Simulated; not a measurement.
What DFT gives for K$_{2}$PtI$_{6}$

```xyz
9
Lattice="0.0000 5.5681 5.5681 5.5681 0.0000 5.5681 5.5681 5.5681 0.0000" Properties=species:S:1:pos:R:3 pbc="T T T"
K     2.7840    2.7840    2.7840
K     8.3521    8.3521    8.3521
I     5.5681    5.5681    2.6638
I     5.5681    5.5681    8.4724
I     2.6638    5.5681    5.5681
I     8.4724    5.5681    5.5681
I     5.5681    2.6638    5.5681
I     5.5681    8.4724    5.5681
Pt    0.0000    0.0000    0.0000
```

The numbers come from plane-wave PAW DFT: r2SCAN, no spin polarisation, 500 eV, 5×5×5 Γ-centred k points, fermi-dirac occupations (width 0.1 eV). Nothing was relaxed.

**Question.** Give the Bader charges.

**Answer.** Bader charges in e: K +0.88, Pt +0.13, I -0.31. In the mean K gives up most and I takes most.

**Question.** Metal or insulator? Give the gap.

**Answer.** The gap is 0.52 eV, indirect (the least direct gap found is 0.55 eV).

**Question.** Which orbitals make up the band edges?

**Answer.** Within 0.7 eV of the edges, the states project mainly on I p (98 %) below the gap and on I p (64 %) and Pt d (30 %) above it.

**Question.** Which atom feels the largest force, and which way?

**Answer.** The largest is on I7 (and as large on other atoms): 0.24 eV/Å, components (0.00, 0.24, 0.00). It makes 180° with the line to a nearest neighbour, Pt9 at 2.66 Å, pointing away from it.

Origin: a known structure type with other elements, at an estimated volume, so it need not be a known compound. Caveats: no spin-orbit coupling, which can shift this gap by tenths of an eV.

Timing: the run behind this (9 atoms in its input) took 2.3 min of wall time on one thread (processor not recorded). The program was a development build.
